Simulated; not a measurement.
Polymorphs of Mg₄S

Computed with an electronic-structure code, DFT PBE, scalar-relativistic, plane waves, PAW. All cells share a 420 eV cutoff and Γ-centred k meshes spaced at most about 0.3 Å⁻¹ (about 0.25 or finer for metals, 2π included). No spin polarisation.

Energies over the elements count from the elements' standard structures at the same level, with no fitted energy shifts.

Temperature and zero-point effects are left out. Larger cells and other orderings weren't all tried, so the list isn't exhaustive. For metals, differences of a few meV/atom aren't resolved. The reference form of S is held partly by dispersion forces, which this level lacks.

Invented guesses were relaxed alike, and ends that match in structure were merged. ΔE counts from the first row. Coordination counts Mg atoms around S (those within 1.25 times the shortest such distance or 1.15 times the sum of covalent radii). The ends were matched against large subsets of the Crystallography Open Database and the Materials Project, so a missing match doesn't prove that a structure is unreported.

```tsv
#	reached from	type and space group	atoms	Å³/atom	coordination	ΔE (meV/atom)	gap on mesh (eV)	in databases
1	a cell proposed by chemical analogy	P-3m1 (No. 164)	10	22.5	S 6	0	0.00	no match
2	a cell proposed by chemical analogy	P-3m1 (No. 164)	5	22.5	S 6	38	0.00	no match
3	In4Pb type (C2/m), changed on relaxing	R-3m (No. 166)	5	22.6	S 6	41	0.00	no match
4	random cell	P4/mmm (No. 123)	5	22.3	S 6	78	0.00	no match
5	Ti4Pd type (I4/mmm)	I4/mmm (No. 139)	5	21.3	S 8	148	0.00	no match
```

The lowest: Space group P-3m1 (No. 164), trigonal, a = 3.501 Å, c = 21.180 Å. Mg on a site of symmetry 3m has 6 Mg at 3.20–3.21 Å and 6 Mg at 3.50 Å; Mg on a second site of symmetry 3m is surrounded by 6 Mg at 3.20–3.21 Å and 6 Mg at 3.50 Å; Mg on a site of symmetry -3m is surrounded by 6 S at 2.55 Å; around Mg on a third site of symmetry 3m lie 3 S at 2.55 Å and 3 Mg at 3.21 Å; S has 6 Mg at 2.55 Å; 1 more site not described. Its energy over the elements is −0.46 eV/atom. It lies below the elements, which doesn't yet make it stable against other compounds or structures. An observed structure of this formula, if there is one, may be missing.

```
CELL_PARAMETERS angstrom
3.50069 0.00000 0.00000
-1.75035 3.03169 0.00000
0.00000 0.00000 21.17958
ATOMIC_POSITIONS crystal
Mg 0.00000 0.00000 0.73513
Mg 0.66667 0.33333 0.61795
Mg 0.00000 0.00000 0.00000
Mg 0.66667 0.33333 0.14711
Mg 0.33333 0.66667 0.85289
Mg 0.00000 0.00000 0.26487
Mg 0.33333 0.66667 0.38205
Mg 0.00000 0.00000 0.50000
S 0.33333 0.66667 0.07358
S 0.66667 0.33333 0.92642
```

The second: Space group P-3m1 (No. 164), trigonal, a = 3.500 Å, c = 10.604 Å. Mg on its first site has 3 S at 2.55 Å and 3 Mg at 3.22 Å; around Mg on its second site lie 6 Mg at 3.19–3.22 Å and 6 Mg at 3.50 Å; S is surrounded by 6 Mg at 2.55 Å. Counting Mg atoms around S, the first and the second both have S 6. Cells relaxed within their symmetry can be saddle points. Some candidate types were left out of the draw beforehand, so a known form may be missing.
